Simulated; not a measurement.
# CdIr (P1): convergence with k mesh

Aim: find how far k mesh must go before the results for CdIr settle, at r2SCAN. This setting moves, with any that are tied to it; all else stays.

All numbers are computed with an electronic-structure code; they aren't measurements. Logs are shortened: lines on timing, memory, paths and dates and some standing lists are left out, and cuts for length are marked.

## Step 1: The cell of the first run

The typed cell holds 2 atoms: a = 3.284 Å, b = 3.284 Å, c = 3.386 Å, α = 90.00°, β = 90.00°, γ = 90.00°.

The cell was built by a generator and needn't be a form met in nature.

The cell isn't the ideal one: atoms moved at random, drawn with an rms of 0.05 Å.

## Step 2: With k mesh 3 × 3 × 3

Contents of input.yaml:

```yaml
crystal:
  lattice:
    - [3.28390895, 0.0, 0.0]
    - [0.0, 3.28390895, 0.0]
    - [0.0, 0.0, 3.38617511]
  atoms:
    - { symbol: Cd, position: [-0.00929, 0.000112, 0.741704] }
    - { symbol: Ir, position: [0.50981, 0.502949, 0.028624] }
hamiltonian:
  xc: r2scan
  pseudopotentials: { kind: nc, accuracy: stringent }
kpoints:
  mp_grid: { grid: [3, 3, 3] }
scf:
  occupations: { method: fermi_dirac, width: 0.05 }
output:
  forces: true
  stress: true
  eigenvalues: true
```

Potentials or basis: PseudoDojo stringent (PBE files).

On the command line:

```console
$ dft run input.yaml --threads 2 --pin off --max-ram 5632MiB --backend cpu --events-out ev --progress --plain --runs-dir out
```

The log of the run:

```text
Warning: hamiltonian.xc reads the kinetic-energy density τ on the library's norm-conserving files, and those of Cd, Ir were made for PBE. This build holds files of Cd, Ir that were made for r²SCAN, which a deck under this functional can read where it names no table (hamiltonian.pseudopotentials.accuracy or source), types no xc_functional and has no exact exchange, max_exx_coeff or level of output.embedding that keeps them out. To compare such runs, type hamiltonian.pseudopotentials: {kind: paw, frozen_core: stored} on both or, where PAW refuses one, {kind: nc, accuracy: standard}
Warning: RAYON_NUM_THREADS=2 ignored (pool sized by the plan → 2); use --threads N
Engine: dft, aarch64-unknown-linux-gnu
Pseudopotentials: kind: nc
Pseudopotential: Cd, nc, valence charge 20, recommended cutoff 1632.683175 eV (normal), Cd.nc.paw (PseudoDojo's, or run here from an input of PseudoDojo's; its table is named by hamiltonian.pseudopotentials.accuracy)
Pseudopotential: Ir, nc, valence charge 17, recommended cutoff 925.187132 eV (normal), Ir.nc.paw (PseudoDojo's, or run here from an input of PseudoDojo's; its table is named by hamiltonian.pseudopotentials.accuracy)
Functional definition: r2SCAN
  parameter k0 = 0.174
  parameter k1 = 0.065
  parameter a1 = 4.9479
  exchange = r2scan_x(k0 = k0, k1 = k1, a1 = a1)
  correlation = r2scan_c
Crystal: 2 atoms, lattice volume = 36.517 Å³
Basis set: ecut = 1632.683175 eV, 5467 PW (Γ), exchange–correlation on 180×180×180 points (64 copies of the dense FFT grid, shifted against one another)
Bands: 23, of which v1, the nominal top of the filled ones, is band 19 counted from 1 (18 counted from 0)
Symmetry: 1 space group operations
Space group: P1 (ITA 1), of the structure as read, at distance tolerance 3.3e-5 Å
k-points: 14 of 27 (time reversal used)
Non-local potential: Cd, projectors of the file, l = 0: 2, l = 1: 2, l = 2: 2
Non-local potential: Ir, projectors of the file, l = 0: 2, l = 1: 2, l = 2: 2, l = 3: 2
Initial density: superposition of atomic densities (chi_scale 0.1, normalization cell, long waves kept (reshape's long-wave potential 0.00 eV rms))
Initial wavefunctions: pseudopotential atomic-orbital guess
Functional: x = r2scan, c = r2scan; τ floored in thin density (d = 2e-4 eV/Å³)
iter 1 solved again at ethr=2.11e-3 eV; its pass at ethr=3.10e-3 eV (dr2=7.82e-1 eV) is discarded
SCF iter   1: F=—  HF=-7978.862094 eV  |F-HF|=—  |Δ(HF+E_count)|=         —  Δρ=5.03e-2  dr2=7.90e-1  dr2_τ=1.18e0  ethr=2.11e-3  ⟨swp⟩=1.0  Hψ=2154  notcnv=0
preconditioner: auto → Resta (q_TF=auto, 2.734 Å⁻¹)  ε∞=6.7  [insulator: Δε(μ)=0.186 eV  Ē_g=11.747 eV  σ=0.050 eV  W_gap=0.69  n_scr=18 (ndim 8)  ℏωp=28.2 eV  f_vac=0.000  D(μ)=2.97/eV (n_scr^D=32)  ε∞_Penn≈6.7]
SCF iter   2: F=—  HF=-7978.696163 eV  |F-HF|=—  |Δ(HF+E_count)|=   1.66e-1  Δρ=1.88e-2  dr2=1.32e-1  dr2_τ=2.16e-1  ethr=2.11e-3  ⟨swp⟩=2.9  Hψ=628  notcnv=0
SCF iter   3: F=—  HF=-7978.703198 eV  |F-HF|=—  |Δ(HF+E_count)|=   7.04e-3  Δρ=7.00e-3  dr2=2.80e-2  dr2_τ=2.05e-2  ethr=3.57e-4  ⟨swp⟩=3.4  Hψ=647  notcnv=0
SCF iter   4: F=—  HF=-7978.705084 eV  |F-HF|=—  |Δ(HF+E_count)|=   1.89e-3  Δρ=4.48e-3  dr2=7.26e-3  dr2_τ=2.30e-2  ethr=7.58e-5  ⟨swp⟩=2.3  Hψ=534  notcnv=0
SCF iter   5: F=—  HF=-7978.705131 eV  |F-HF|=—  |Δ(HF+E_count)|=   4.73e-5  Δρ=1.18e-3  dr2=3.16e-4  dr2_τ=2.16e-4  ethr=1.96e-5  ⟨swp⟩=2.9  Hψ=619  notcnv=0
SCF iter   6: F=—  HF=-7978.705333 eV  |F-HF|=—  |Δ(HF+E_count)|=   2.02e-4  Δρ=2.96e-4  dr2=4.31e-5  dr2_τ=1.54e-5  ethr=8.55e-7  ⟨swp⟩=2.4  Hψ=571  notcnv=0
SCF iter   7: F=—  HF=-7978.705201 eV  |F-HF|=—  |Δ(HF+E_count)|=   1.33e-4  Δρ=5.07e-5  dr2=5.99e-7  dr2_τ=5.50e-7  ethr=1.17e-7  ⟨swp⟩=2.2  Hψ=449  notcnv=0
SCF iter   8: F=—  HF=-7978.705202 eV  |F-HF|=—  |Δ(HF+E_count)|=   1.08e-6  Δρ=1.88e-5  dr2=1.11e-7  dr2_τ=1.83e-7  ethr=2.70e-10  ⟨swp⟩=9.0  Hψ=2104  notcnv=0
SCF iter   9: F=-7978.705202 eV  HF=-7978.705202 eV  |F-HF|=3.65e-9  |Δ(HF+E_count)|=   8.34e-9  Δρ=3.76e-6  dr2=3.36e-9  dr2_τ=7.33e-9  ethr=2.70e-10  ⟨swp⟩=5.0  Hψ=1401  notcnv=0
SCF 1 converged in 9 iterations: F = -7978.705202 eV  dr2 = 3.36e-9
SCF converged after 9 iterations
Free energy (F): -7978.705202 eV
Harris-Foulkes:  -7978.705202 eV  (|F-HF|=3.65e-9)
Internal energy: -7978.669104 eV  (E = F + TS)
E sigma→0 (E₀):  -7978.687153 eV
Entropy (-TS):   -0.036097 eV (-18.049 meV/atom)
Fermi energy:    17.076288 eV
--- Per-component energies (eV) ---
  E_band       = -560.370764
  E_kinetic    = 2577.983639
  E_local      = -6238.299619  (includes V_loc(G=0)·N_el)
  E_nonlocal   = 445.925531
  E_hartree    = 1859.242635
  E_xc         = -1337.859147
  E_vxc        = -1137.358922  (∫ρ·V_xc dr)
  E_vtau       = 72.892428  (kinetic-family band-sum trace: ∫τ·v_τ [+ j·A + Jᵃ·Aᵃ] dr)
  E_ewald      = -5285.662143
  E_smearing   = -0.036097  (= −TS)
  E_closure    = 0.000000  (closes the sum)
  Σ components = -7978.705202   (vs F -7978.705202, Δ=0.00e0)
--- Forces (eV/Å), atoms counted from 1 ---
  atom   1  Cd     0.97004352     0.14690583    -2.94587322
  atom   2  Ir    -0.97004831    -0.14690650     2.94591813
  max |Σ_I F_I| component: 4.49e-5 eV/Å
--- Stress (GPa, compression-positive) ---
       18.484813       0.184028      -4.655907
        0.184028      18.969947      -0.701287
       -4.655907      -0.701287      -5.126067
  P = ⅓ Tr σ = 10.7762 GPa (107.762 kbar)
--- Band table (eV; the first three rows and the last of 14) ---
  k-point 0: bands = ["-88.2614", "-76.3379", "-48.1966", "-48.1925", "-48.1672", "-32.1710", "-32.1668", "-32.0460", "7.8387", "8.1381", "8.4749", "8.6839", "9.0364", "9.0397", "14.2908", "15.1253", "16.6876", "16.6995", "17.3497", "24.3420", "24.3630", "25.8725", "26.5218"]
  k-point 1: bands = ["-88.2612", "-76.3373", "-48.1972", "-48.1921", "-48.1709", "-32.1692", "-32.1653", "-32.0735", "7.9500", "8.3846", "8.5176", "8.9077", "8.9160", "10.2685", "14.5385", "15.0208", "15.9682", "15.9824", "17.2670", "19.1572", "27.0825", "27.0852", "29.5737"]
  k-point 2: bands = ["-88.2610", "-76.3370", "-48.2002", "-48.1950", "-48.1669", "-32.2160", "-32.1673", "-32.0411", "8.1787", "8.4597", "8.5725", "8.6366", "8.9150", "10.5029", "14.7131", "14.9723", "15.9952", "16.3863", "17.1898", "18.9303", "26.7132", "27.3689", "28.0611"]
  k-point 13: bands = ["-88.2605", "-76.3353", "-48.2036", "-48.1992", "-48.1715", "-32.2090", "-32.2048", "-32.0662", "8.2116", "8.4514", "8.6404", "8.9697", "9.0091", "12.8460", "14.5392", "14.7645", "16.4215", "16.6996", "17.1080", "22.0702", "22.4278", "22.9966", "26.1746"]
```

Wall time 13 s (2 threads of Arm Neoverse V1, shared host); peak memory 0.58 GiB.

What came out:

- Free energy: -7978.7052 eV
- Pressure: 10.8 GPa
- Largest force: 3.105 eV/Å
- Band gap on the k mesh: none (metal or under the smearing width)

## Step 3: With k mesh 4 × 4 × 4

Changes to input.yaml since step 2:

```diff
@@ -12,3 +12,3 @@
 kpoints:
-  mp_grid: { grid: [3, 3, 3] }
+  mp_grid: { grid: [4, 4, 4] }
 scf:
```

Potentials or basis: PseudoDojo stringent (PBE files).

On the command line:

```console
$ dft run input.yaml --threads 2 --pin off --max-ram 5632MiB --backend cpu --events-out ev --progress --plain --runs-dir out
```

Run time: 21 s. Hardware: 2 threads of Arm Neoverse V1, shared host; peak memory 0.63 GiB.

Results:

- Free energy: -7978.8611 eV
- Pressure: 11.5 GPa
- Largest force: 3.657 eV/Å
- Band gap on the k mesh: none (metal or under the smearing width)

## Step 4: With k mesh 5 × 5 × 5

Changes to input.yaml since step 3:

```diff
@@ -12,3 +12,3 @@
 kpoints:
-  mp_grid: { grid: [4, 4, 4] }
+  mp_grid: { grid: [5, 5, 5] }
 scf:
```

On the command line:

```console
$ dft run input.yaml --threads 2 --pin off --max-ram 5632MiB --backend cpu --events-out ev --progress --plain --runs-dir out
```

It took 37 s on 2 threads of Arm Neoverse V1, shared host; peak memory 0.7 GiB.

What came out:

```
Free energy            : -7978.7015 eV
Pressure               : 11.5 GPa
Largest force          : 3.358 eV/Å
Band gap on the k mesh : none (metal or under the smearing width)
```

## Step 5: With k mesh 6 × 6 × 6

Changes to input.yaml since step 4:

```diff
@@ -12,3 +12,3 @@
 kpoints:
-  mp_grid: { grid: [5, 5, 5] }
+  mp_grid: { grid: [6, 6, 6] }
 scf:
```

On the command line:

```console
$ dft run input.yaml --threads 2 --pin off --max-ram 5632MiB --backend cpu --events-out ev --progress --plain --runs-dir out
```

It took 68 s on 2 threads of Arm Neoverse V1, shared host; peak memory 0.84 GiB.

Results:

```
Free energy            : -7978.8001 eV
Pressure               : 11.4 GPa
Largest force          : 3.319 eV/Å
Band gap on the k mesh : none (metal or under the smearing width)
```

## Step 6: With k mesh 7 × 7 × 7

Changes to input.yaml since step 5:

```diff
@@ -12,3 +12,3 @@
 kpoints:
-  mp_grid: { grid: [6, 6, 6] }
+  mp_grid: { grid: [7, 7, 7] }
 scf:
```

Potentials or basis: PseudoDojo stringent (PBE files).

On the command line:

```console
$ dft run input.yaml --threads 2 --pin off --max-ram 5632MiB --backend cpu --events-out ev --progress --plain --runs-dir out
```

Wall time 1.7 min (2 threads of Arm Neoverse V1, shared host); peak memory 1 GiB.

Results (log left out):

- Free energy: -7978.7613 eV
- Pressure: 11.5 GPa
- Largest force: 3.455 eV/Å
- Band gap on the k mesh: none (metal or under the smearing width)

## Step 7: With k mesh 9 × 9 × 9

Changes to input.yaml since step 6:

```diff
@@ -12,3 +12,3 @@
 kpoints:
-  mp_grid: { grid: [7, 7, 7] }
+  mp_grid: { grid: [9, 9, 9] }
 scf:
```

On the command line:

```console
$ dft run input.yaml --threads 2 --pin off --max-ram 5632MiB --backend cpu --events-out ev --progress --plain --runs-dir out
```

Run time: 3.7 min. Hardware: 2 threads of Arm Neoverse V1, shared host; peak memory 1.6 GiB.

Results (log left out):

```yaml
Free_energy: -7978.7767 eV
Pressure: 11.4 GPa
Largest_force: 3.412 eV/Å
Band_gap_on_the_k_mesh: none (metal or under the smearing width)
```

## Step 8: With k mesh 11 × 11 × 11

Changes to input.yaml since step 7:

```diff
@@ -12,3 +12,3 @@
 kpoints:
-  mp_grid: { grid: [9, 9, 9] }
+  mp_grid: { grid: [11, 11, 11] }
 scf:
```

On the command line:

```console
$ dft run input.yaml --threads 2 --pin off --max-ram 5632MiB --backend cpu --events-out ev --progress --plain --runs-dir out
```

Run time: 6.4 min. Hardware: 2 threads of Arm Neoverse V1, shared host; peak memory 2.5 GiB.

The run converged. Its results:

```yaml
Free_energy: -7978.7703 eV
Pressure: 11.4 GPa
Largest_force: 3.382 eV/Å
Band_gap_on_the_k_mesh: none (metal or under the smearing width)
```

## Step 9: With k mesh 13 × 13 × 13

Changes to input.yaml since step 8:

```diff
@@ -12,3 +12,3 @@
 kpoints:
-  mp_grid: { grid: [11, 11, 11] }
+  mp_grid: { grid: [13, 13, 13] }
 scf:
```

Potentials or basis: PseudoDojo stringent (PBE files).

On the command line:

```console
$ dft run input.yaml --threads 2 --pin off --max-ram 5632MiB --backend cpu --events-out ev --progress --plain --runs-dir out
```

Wall time 11 min (2 threads of Arm Neoverse V1, shared host); peak memory 3.7 GiB.

Results (log left out):

```yaml
Free_energy: -7978.7693 eV
Pressure: 11.5 GPa
Largest_force: 3.388 eV/Å
Band_gap_on_the_k_mesh: none (metal or under the smearing width)
```

## Step 10: Result

```
      k mesh  energy less the tightest run, at zero smearing (meV/atom)  pressure (GPa)  largest force (eV/Å)  SCF cycles  CPU time (s)  peak memory (GiB)
   3 × 3 × 3                                                      35.43           10.78                 3.105           9            25               0.58
   4 × 4 × 4                                                     -50.27           11.49                 3.657           8            41               0.63
   5 × 5 × 5                                                      35.95           11.45                 3.358           9            74                0.7
   6 × 6 × 6                                                     -15.69           11.36                 3.319           9           140               0.84
   7 × 7 × 7                                                       3.85           11.52                 3.455           9           200                  1
   9 × 9 × 9                                                      -4.61           11.40                 3.412           9           440                1.6
11 × 11 × 11                                                      -0.50           11.42                 3.382           9           760                2.5
13 × 13 × 13                                                       0.00           11.46                 3.388           9          1300                3.7
```

Against the tightest run, the energy stays within 1 meV/atom from 11 × 11 × 11 on; the pressure stays within 0.1 GPa from 7 × 7 × 7 on. Not settled before the last step: the largest force (to 0.005 eV/Å). Meshes of other sizes hit other points, so gaps and Fermi surfaces needn't settle smoothly. The tightest run that finished is the yardstick and may itself not be fully converged.

Caveats: the meta-GGA runs on potentials made for a GGA; the potentials were made for another functional, which shifts forces and pressure.
